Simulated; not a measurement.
**Run on Gd2O3**

System: Gd₂O₃, 5 atoms in the cell.

Input (lattice in Å, positions in fractions of it; a bare `kind: paw` takes the build's default datasets)
```yaml
crystal:
  lattice:
    - [3.74, 0, 0]
    - [-1.87, 3.238935010154, 0]
    - [0, 0, 5.88]
  atoms:
    - { symbol: Gd, position: [0.333333333333, 0.666666666667, 0.25], spin: 7 }
    - { symbol: Gd, position: [0.666666666667, 0.333333333333, 0.75], spin: -7 }
    - { symbol: O, position: [0, 0, 0] }
    - { symbol: O, position: [0.333333333333, 0.666666666667, 0.645] }
    - { symbol: O, position: [0.666666666667, 0.333333333333, 0.355] }
kpoints:
  mp_grid: { grid: [5, 5, 3] }
hamiltonian:
  xc: pbe
  pseudopotentials:
    kind: paw
    paw:
      Gd: "pseudopotentials/pbe/paw/dft_paw_generated_hard_1/Gd.paw"
      O: "pseudopotentials/pbe/paw/dft_paw_generated_hard_1/O.paw"
scf:
  occupations: { method: fermi_dirac, width: 0.05 }
  convergence: { dr2_threshold: "1e-9 eV" }
  max_iter: 300
output:
  forces: true
  stress: true
  eigenvalues: true
magnetization:
  spin_polarized: true
```

Method: PBE, plane waves, PAW datasets (generated hard set).

Output, in brief

```
Plane-wave cutoff used : 700 eV
Pressure               : 19.5 kbar
Largest force          : 0.222 eV/Å on Gd1 and Gd2
Net moment             : 0.00 μB
Gap on the mesh        : 3.34 eV
Valence electrons      : 74
Irreducible k-points   : 12
CPU time               : roughly 40 core-seconds on a shared host
```

```
atom  Fx (eV/Å)  Fy (eV/Å)  Fz (eV/Å)  moment (μB)
 Gd1      0.000      0.000     -0.222         6.77
 Gd2      0.000      0.000      0.222        -6.77
  O3      0.000      0.000      0.000         0.00
  O4      0.000      0.000      0.033         0.00
  O5      0.000      0.000     -0.033         0.00
```
Site moments are counted near each atom and needn't add up to the net moment.

Stress tensor in GPa, compression positive:
```
1.57 0.00 0.00
0.00 1.57 0.00
0.00 0.00 2.71
```

The stress includes the program's correction for the finite plane-wave basis.

A gap read on the mesh is an upper bound of this method's gap, since the mesh can miss a band edge. The cell is a model and need not be the structure known for this compound. Spin–orbit coupling is left out; with heavy elements it can shift the gap and split levels by tenths of an eV. With an open f shell the self-consistent state may not be the lowest one. Semilocal functionals give gaps that mostly lie well below measured ones.
